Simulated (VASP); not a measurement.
# InGaN2 (P-4m2) in VASP: notebook

Aim: see how the results for InGaN2 move with the level of theory and the settings. Levels: PBE, r2SCAN. Tasks: single point.

All numbers are computed with VASP 6.6.1; they aren't measurements. Logs are shortened: lines on timing, memory, paths and dates and some standing lists are left out, and cuts for length are marked.

### Step 1. The cell of the first run

The structure is tetragonal, space group P-4m2 (No. 115). Conventional cell: a = 3.340 Å, b = 3.340 Å, c = 4.723 Å, α = 90.00°, β = 90.00°, γ = 90.00°. Ga (site symmetry -4m2) is surrounded by 4 N at 1.97 Å. N (site symmetry 2mm) has 2 Ga at 1.97 Å and 2 In at 2.13 Å as nearest neighbours. Around In (site symmetry -4m2) lie 4 N at 2.13 Å.

The cell was built by a generator and needn't be a form met in nature.

### Step 2. Single point, PBE (uniaxial_z strain -1.4%)

The input, INCAR:

```
SYSTEM = InGaN2
PREC = Accurate ; ENCUT = 520
EDIFF = 1E-6 ; ISMEAR = -1
SIGMA = 0.02 ; LREAL = .FALSE.
LASPH = .TRUE. ; NELM = 100
ALGO = Normal ; ISIF = 2
LWAVE = .FALSE. ; LCHARG = .FALSE.
GGA = PE ; NBANDS = 26
```

The input, KPOINTS:

```
Automatic mesh
0
G
  8 8 6
  0 0 0
```

The input, POSCAR:

```
InGaN2
1.0
    3.3400057005      0.0000000000      0.0000000000
    0.0000000000      3.3400057005      0.0000000000
    0.0000000000      0.0000000000      4.7227778088
Ga N In
1 2 1
Direct
    0.0000000000      0.0000000000      0.0000000000
    0.0000000000      0.5000000000      0.2193838989
    0.5000000000      0.0000000000      0.7806161011
    0.5000000000      0.5000000000      0.5000000000
```

Potentials or basis: VASP PAW PBE potentials, release 64 (Ga_d, N, In_d).

The run is started by

```sh
cat potpaw_PBE.64/Ga_d/POTCAR potpaw_PBE.64/N/POTCAR potpaw_PBE.64/In_d/POTCAR > POTCAR
mpirun -np 1 vasp_std > vasp.out
```

OUTCAR:

```text
SYSTEM = InGaN2
   PREC = Accurate
   ENCUT = 520
   EDIFF = 1E-6
   ISMEAR = -1
   LREAL = .FALSE.
   LASPH = .TRUE.
   NELM = 100
   ISIF = 2
   GGA = PE

 ion  position               nearest neighbor table
   1  0.000  0.000  0.000-   2 1.97   3 1.97   2 1.97   3 1.97   4 3.34   4 3.34   4 3.34   4 3.34
                             4 3.34   4 3.34   4 3.34   4 3.34
   2  0.000  0.500  0.219-   1 1.97   1 1.97   4 2.13   4 2.13
   3  0.500  0.000  0.781-   1 1.97   1 1.97   4 2.13   4 2.13
   4  0.500  0.500  0.500-   2 2.13   3 2.13   3 2.13   2 2.13   1 3.34   1 3.34   1 3.34   1 3.34
                             1 3.34   1 3.34   1 3.34   1 3.34

  LATTYP: Found a simple tetragonal cell.
 ALAT       =     3.3400057005
 C/A-ratio  =     1.4140029186

  Lattice vectors:

 A1 = (   3.3400057005,   0.0000000000,   0.0000000000)
 A2 = (   0.0000000000,   3.3400057005,   0.0000000000)
 A3 = (   0.0000000000,   0.0000000000,   4.7227778088)

Analysis of symmetry for initial positions (statically):
=====================================================================
 Subroutine PRICEL returns:
 Original cell was already a primitive cell.

 Routine SETGRP: Setting up the symmetry group for a
 simple tetragonal supercell.

 Subroutine GETGRP returns: Found  8 space group operations
 (whereof  8 operations were pure point group operations)
 out of a pool of 16 trial point group operations.

The static configuration has the point symmetry D_2d.

Analysis of symmetry for dynamics (positions and initial velocities):
=====================================================================
 Subroutine PRICEL returns:
 Original cell was already a primitive cell.

 Routine SETGRP: Setting up the symmetry group for a
 simple tetragonal supercell.

 Subroutine GETGRP returns: Found  8 space group operations
 (whereof  8 operations were pure point group operations)
 out of a pool of 16 trial point group operations.

The dynamic configuration has the point symmetry D_2d.

 Subroutine INISYM returns: Found  8 space group operations
 (whereof  8 operations are pure point group operations),
 and found     1 'primitive' translations

----------------------------------------------------------------------------------------

                                     Primitive cell

  volume of cell :      52.6856

  direct lattice vectors                    reciprocal lattice vectors
     3.340005700  0.000000000  0.000000000     0.299400687  0.000000000  0.000000000
     0.000000000  3.340005700  0.000000000     0.000000000  0.299400687  0.000000000
     0.000000000  0.000000000  4.722777809     0.000000000  0.000000000  0.211739794

  length of vectors
     3.340005700  3.340005700  4.722777809     0.299400687  0.299400687  0.211739794

  position of ions in fractional coordinates (direct lattice)
     0.000000000  0.000000000  0.000000000
     0.000000000  0.500000000  0.219383899
     0.500000000  0.000000000  0.780616101
     0.500000000  0.500000000  0.500000000

  ion indices of the primitive-cell ions
   primitive index   ion index
                 1           1
                 2           2
                 3           3
                 4           4

----------------------------------------------------------------------------------------

 KPOINTS: Automatic mesh

Automatic generation of k-mesh.
 Grid dimensions read from file:
 generate k-points for:    8    8    6

 Generating k-lattice:

  Cartesian coordinates                     Fractional coordinates (reciprocal lattice)
     0.037425086  0.000000000  0.000000000     0.125000000  0.000000000  0.000000000
     0.000000000  0.037425086  0.000000000     0.000000000  0.125000000  0.000000000
     0.000000000  0.000000000  0.035289966     0.000000000  0.000000000  0.166666667

  Length of vectors
     0.037425086  0.037425086  0.035289966

  Shift w.r.t. Gamma in fractional coordinates (k-lattice)
     0.000000000  0.000000000  0.000000000

 Subroutine IBZKPT returns following result:
 ===========================================

 Found     60 irreducible k-points:

 Following reciprocal coordinates:
            Coordinates               Weight
  0.000000  0.000000  0.000000      1.000000
  0.125000  0.000000  0.000000      4.000000
  0.250000  0.000000  0.000000      4.000000
  0.375000  0.000000  0.000000      4.000000
  0.500000  0.000000  0.000000      2.000000
  0.125000  0.125000  0.000000      4.000000
[... 16 lines left out ...]
  0.375000  0.125000  0.166667     16.000000
  0.500000  0.125000  0.166667      8.000000
 [... further k-points ...]
   k-points           NKPTS =     60   k-points in BZ     NKDIM =     60   number of bands    NBANDS=     26
   number of dos      NEDOS =    301   number of ions     NIONS =      4
   total plane-waves  NPLWV =  28224
   dimension x,y,z NGX =    28 NGY =   28 NGZ =   36
   dimension x,y,z NGXF=    56 NGYF=   56 NGZF=   72
   ions per type =               1   2   1
   NGX,Y,Z   is equivalent  to a cutoff of  13.94, 13.94, 12.67 a.u.
   NGXF,Y,Z  is equivalent  to a cutoff of  27.87, 27.87, 25.34 a.u.
 SYSTEM =  InGaN2
   PREC   = accura    normal or accurate (medium, high low for compatibility)
   ISTART =      0    job   : 0-new  1-cont  2-samecut
   ICHARG =      2    charge: 1-file 2-atom 10-const
   ISPIN  =      1    spin polarized calculation?
   LNONCOLLINEAR =      F non collinear calculations
   LSORBIT =      F    spin-orbit coupling
   LASPH  =      T    aspherical Exc in radial PAW
   ENCUT  =  520.0 eV  38.22 Ry    6.18 a.u.   6.21  6.21  8.78*2*pi/ulx,y,z
   NELM   =    100;   NELMIN=  2; NELMDL= -5     # of ELM steps
   EDIFF  = 0.1E-05   stopping-criterion for ELM
   LREAL  =      F    real-space projection
   EDIFFG = 0.1E-04   stopping-criterion for IOM
   NSW    =      0    number of steps for IOM
   IBRION =     -1    ionic relax: 0-MD 1-quasi-New 2-CG
   NFREE  =      0    steps in history (QN), initial steepest desc. (CG)
   ISIF   =      2    stress and relaxation
   ISYM   =      2    0-nonsym 1-usesym 2-fastsym
   POTIM  = 0.5000    time-step for ionic-motion
   TEBEG  =    0.0;   TEEND  =   0.0 temperature during run
   PSTRESS=    0.0 pullay stress
   NELECT =      36.0000    total number of electrons
   NUPDOWN=      -1.0000    fix difference up-down
   EMIN   =  10.00;   EMAX   =-10.00  energy-range for DOS
   EFERMI =   0.00;   METHOD = LEGACY
   ISMEAR =    -1;   SIGMA  =   0.02  broadening in eV -4-tet -1-fermi 0-gaus
   EFERMI_NEDOS =   21; number of points for ismear=-14 and -15
   IALGO  =     38    algorithm
   IMIX   =      4    mixing-type and parameters
     AMIX     =   0.40;   BMIX     =  1.00
     AMIX_MAG =   1.60;   BMIX_MAG =  1.00
  volume/ion in A,a.u.               =      13.17        88.88
  Fermi-wavevector in a.u.,A,eV,Ry     =   1.441933  2.724858 28.288828  2.079170
  Thomas-Fermi vector in A             =   2.560510
   LORBIT       =      0    0 simple, 1 ext, 2 COOP (PROOUT), +10 PAW based schemes
   GGA     = PE    functional components
   LHFCALC =     F    Hartree Fock is set to
   AEXX    =    0.0000 exact exchange contribution
   IVDW    =     0    specifies the selected vdW correction
   LEPSILON=     F    determine dielectric tensor
   LRPA    =     F    only Hartree local field effects (RPA)
 non-spin polarized calculation
  energy-cutoff  :      520.00
  volume of cell :       52.69
 maximum number of plane-waves:      1449
 NGX is ok and might be reduce to    28
   NGX = 13   NGY = 13   NGZ = 17

 number of electron      36.0000008 magnetization

 Free energy of the ion-electron system (eV)
  ---------------------------------------------------
  ext. energy  EPLUGINS =         0.00000000
  ---------------------------------------------------
  free energy    TOTEN  =       -22.58559589 eV

  energy without entropy =      -22.58559572  energy(sigma->0) =      -22.58559581

 E-fermi :   6.5372     XC(G=0): -11.2567

 val. band max:        6.3289703062   @ k =   0.0000   0.0000   0.0000
 cond. band min:       6.7282492162   @ k =   0.0000   0.0000   0.0000
 fundamental gap:      0.3992789101
 Fermi energy:         6.5372455323

 k-point     1 :       0.0000    0.0000    0.0000
  band No.  band energies     occupation
      1      -9.1072      2.00000
      2      -8.6570      2.00000
      3      -7.2479      2.00000
      4      -7.2479      2.00000
      5      -7.2414      2.00000
      6      -7.1551      2.00000
[... 18 lines left out ...]
     25      16.7438      0.00000
     26      19.0267      0.00000

 k-point     2 :       0.1250    0.0000    0.0000
  band No.  band energies     occupation
      1      -9.0370      2.00000
      2      -8.6515      2.00000
      3      -7.2368      2.00000
      4      -7.2180      2.00000
      5      -7.2003      2.00000
      6      -7.1373      2.00000
[... 18 lines left out ...]
     25      16.8914      0.00000
     26      18.7148      0.00000

 k-point     3 :       0.2500    0.0000    0.0000
  band No.  band energies     occupation
      1      -8.8892      2.00000
      2      -8.6397      2.00000
      3      -7.2079      2.00000
      4      -7.1713      2.00000
      5      -7.1268      2.00000
      6      -7.0465      2.00000
[... 18 lines left out ...]
     25      16.7828      0.00000
     26      18.0329      0.00000

 k-point     4 :       0.3750    0.0000    0.0000
  band No.  band energies     occupation
      1      -8.7937      2.00000
      2      -8.6147      2.00000
      3      -7.1742      2.00000
      4      -7.1482      2.00000
      5      -7.1151      2.00000
      6      -6.9961      2.00000
[... 18 lines left out ...]
     25      16.8468      0.00000
     26      17.7180      0.00000
[... 496 lines left out ...]
      1      -8.8447      2.00000
      2      -8.6218      2.00000
      3      -7.1867      2.00000
      4      -7.1542      2.00000
      5      -7.1046      2.00000
      6      -7.0174      2.00000
[... 18 lines left out ...]
     25      16.6200      0.00000
     26      17.7417      0.00000

 k-point    23 :       0.3750    0.1250    0.1667
  band No.  band energies     occupation
      1      -8.7816      2.00000
      2      -8.6096      2.00000
      3      -7.1758      2.00000
      4      -7.1288      2.00000
      5      -7.0818      2.00000
      6      -7.0156      2.00000
[... 18 lines left out ...]
     25      16.7183      0.00000
     26      17.7681      0.00000

 k-point    24 :       0.5000    0.1250    0.1667
  band No.  band energies     occupation
      1      -8.7713      2.00000
      2      -8.5988      2.00000
      3      -7.1739      2.00000
      4      -7.1211      2.00000
      5      -7.0770      2.00000
      6      -7.0191      2.00000
[... 18 lines left out ...]
     25      16.6574      0.00000
     26      17.8957      0.00000

 [... further k-points ...]

------------------------ aborting loop because EDIFF is reached ----------------------------------------

  FORCE on cell =-STRESS in cart. coord.  units (eV):
  Direction    XX          YY          ZZ          XY          YZ          ZX
  --------------------------------------------------------------------------------------
  -------------------------------------------------------------------------------------
  Total        2.3410204      2.3410204      2.7236705      0.0000000      0.0000000     -0.0000000
  in kB       71.1907963     71.1907963     82.8272459      0.0000000      0.0000000     -0.0000000
  external PRESSURE =      75.0696128 kB  Pullay stress =       0.0000000 kB

 VOLUME and BASIS-vectors are now :
 -----------------------------------------------------------------------------
  energy-cutoff  :      520.00
  volume of cell :       52.69
      direct lattice vectors                 reciprocal lattice vectors
     3.340005700  0.000000000  0.000000000     0.299400687  0.000000000  0.000000000
     0.000000000  3.340005700  0.000000000     0.000000000  0.299400687  0.000000000
     0.000000000  0.000000000  4.722777809     0.000000000  0.000000000  0.211739794

 POSITION                                       TOTAL-FORCE (eV/Angst)
 -----------------------------------------------------------------------------------
      0.00000      0.00000      0.00000        -0.000000      0.000000      0.000000
      0.00000      1.67000      1.03610        -0.000000      0.000000      0.011939
      1.67000      0.00000      3.68668        -0.000000      0.000000     -0.011939
      1.67000      1.67000      2.36139         0.000000     -0.000000      0.000000
 -----------------------------------------------------------------------------------
    total drift:                                0.000000      0.000000      0.000000

  FREE ENERGIE OF THE ION-ELECTRON SYSTEM (eV)
  ---------------------------------------------------
  free  energy   TOTEN  =       -22.5855958899 eV

  energy  without entropy=      -22.5855957243  energy(sigma->0) =      -22.58559581
```

Wall time 33 s (1 thread of Intel Xeon 6975P-C (Granite Rapids), shared host); peak memory 0.22 GiB.

What came out:

| Quantity | Value |
| --- | --- |
| Free energy | -22.5856 eV |
| Pressure | 7.5 GPa |
| Largest force | 0.012 eV/Å |
| Band gap on the k mesh | 0.40 eV, direct |

Forces on the atoms (eV/Å):
```
Ga   0.000  0.000  0.000
N    0.000  0.000  0.012
N    0.000  0.000 -0.012
In   0.000  0.000  0.000
```

Caveat: spin-orbit coupling is left out, which moves the levels of the heavy elements.

(Part 1 of 2 ends here.)
